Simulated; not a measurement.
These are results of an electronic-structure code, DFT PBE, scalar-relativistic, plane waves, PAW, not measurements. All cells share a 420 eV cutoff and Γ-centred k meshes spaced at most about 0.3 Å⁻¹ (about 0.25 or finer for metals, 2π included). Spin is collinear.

All energies are static (0 K, no zero-point motion).

Two relaxed structures of Li2RuBr3:

A. (parallel moments up to 2.5 μB)

```yaml
crystal:
  lattice:
    - [3.81454, 0.00000, 0.00000]
    - [-1.90727, 3.30349, 0.00000]
    - [0.00000, 0.00000, 9.97731]
  atoms:
    - { symbol: Li, position: [0.66667, 0.33333, 0.66022] }
    - { symbol: Li, position: [0.33333, 0.66667, 0.33977] }
    - { symbol: Ru, position: [0.00000, 0.00000, 0.00000] }
    - { symbol: Br, position: [0.66667, 0.33333, 0.17663] }
    - { symbol: Br, position: [0.33333, 0.66667, 0.82337] }
    - { symbol: Br, position: [0.00000, 0.00000, 0.50000] }
```

B. (parallel moments up to 1.8 μB)

```yaml
crystal:
  lattice:
    - [3.71061, 0.00000, 0.00000]
    - [0.00000, 3.71061, 0.00000]
    - [0.00000, 0.00000, 10.85337]
  atoms:
    - { symbol: Li, position: [0.50000, 0.00000, 0.60431] }
    - { symbol: Li, position: [0.00000, 0.50000, 0.39569] }
    - { symbol: Ru, position: [0.50000, 0.50000, 0.00000] }
    - { symbol: Br, position: [0.50000, 0.00000, 0.36130] }
    - { symbol: Br, position: [0.00000, 0.50000, 0.63870] }
    - { symbol: Br, position: [0.00000, 0.00000, 0.00000] }
```

Task: Which would you expect to be lower, and how large is the difference?

Result: A is lower, by 49 meV/atom. A has space group P-3m1 (No. 164), 21.0 Å³/atom and no gap on its mesh; B has space group P-4m2 (No. 115), 24.9 Å³/atom and no gap. Counting Br atoms around Li and Ru (those within 1.25 times the shortest such distance or 1.15 times the sum of covalent radii), A has Li 6, Ru 6 and B has Li 5, Ru 4. In A, Li has 6 Br at 2.72–2.74 Å; Ru has 6 Br at 2.82 Å; Br on a site of symmetry 3m is surrounded by 3 Li at 2.74 Å and 3 Ru at 2.82 Å; 1 more site not described. In B, Li has 5 Br at 2.64–2.65 Å; Ru is surrounded by 4 Br at 2.62 Å; around Br on a site of symmetry 2mm lie 5 Li at 2.64–2.65 Å; 1 more site not described. Both come from invented guesses.

No dispersion correction is applied, so the spacing and binding between layers, chains or molecules are poorly described (P-4m2), and this can change margins and order among such cells. The magnetic state reached may not be the lowest. Cells relaxed within their symmetry can be saddle points. Some structure types and database cells were kept out of the candidates from the start, so a known form may be missing.
